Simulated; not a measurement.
Computed with an electronic-structure code, DFT PBE, scalar-relativistic, plane waves, PAW. Several structures of AlGa₂Sb₃ were relaxed, and the powder pattern of one of them was computed from 10° to 70° in 2θ (λ = 1.5406 Å; lines under 1 % are left out).

Cu Kα1 powder pattern (kinematic, no thermal factors).
```tsv
2θ (°)	relative intensity
23.43	8
25.26	15
26.46	3
29.80	5
31.41	2
34.72	100
36.02	47
39.55	2
43.42	6
47.91	9
48.53	2
51.86	16
54.56	3
54.92	2
57.65	3
58.54	3
60.97	1
61.38	16
62.90	1
63.93	33
67.13	1
```

Question: Which structure gives it?
A.

Space group P4/mmm (No. 123). a = 3.523 Å, b = 3.523 Å, c = 11.383 Å, α = 90.00°, β = 90.00°, γ = 90.00°
```csv
atom,site,symmetry,x,y,z
Al,1c,4/mmm,0.5000,0.5000,0.0000
Ga,2h,4mm,0.5000,0.5000,0.3325
Sb,2g,4mm,0.0000,0.0000,0.8499
Sb,1b,4/mmm,0.0000,0.0000,0.5000
```

B.

Space group P3m1 (No. 156). a = 4.397 Å, b = 4.397 Å, c = 10.767 Å, α = 90.00°, β = 90.00°, γ = 120.00°
```json
{"atom": "Al", "site": "1b", "symmetry": "3m.", "x": "0.3333", "y": "0.6667", "z": "0.4163"}
{"atom": "Ga", "site": "1a", "symmetry": "3m.", "x": "0.0000", "y": "0.0000", "z": "0.7504"}
{"atom": "Ga", "site": "1c", "symmetry": "3m.", "x": "0.6667", "y": "0.3333", "z": "0.0830"}
{"atom": "Sb", "site": "1a", "symmetry": "3m.", "x": "0.0000", "y": "0.0000", "z": "0.0000"}
{"atom": "Sb", "site": "1b", "symmetry": "3m.", "x": "0.3333", "y": "0.6667", "z": "0.6670"}
{"atom": "Sb", "site": "1c", "symmetry": "3m.", "x": "0.6667", "y": "0.3333", "z": "0.3333"}
```

C.

Space group R-3m:H (No. 166). a = 6.659 Å, b = 6.659 Å, c = 12.286 Å, α = 90.00°, β = 90.00°, γ = 120.00°
| atom | site | symmetry | x | y | z |
| --- | --- | --- | --- | --- | --- |
| Al | 3b | -3m | 0.3333 | 0.6667 | 0.1667 |
| Ga | 6c | 3m | 0.3333 | 0.6667 | 0.7875 |
| Sb | 9e | .2/m | 0.1667 | 0.3333 | 0.3333 |

Answer: A. Its strongest line, at 2θ = 34.72°, has d = λ/(2 sin θ) = 2.582 Å and is the (1 0 3) reflection of the conventional P4/mmm cell with a = 3.523 Å, c = 11.383 Å. The others have their strongest lines at 24.8° (B); 31.9° (C).

The cells needn't be stable.
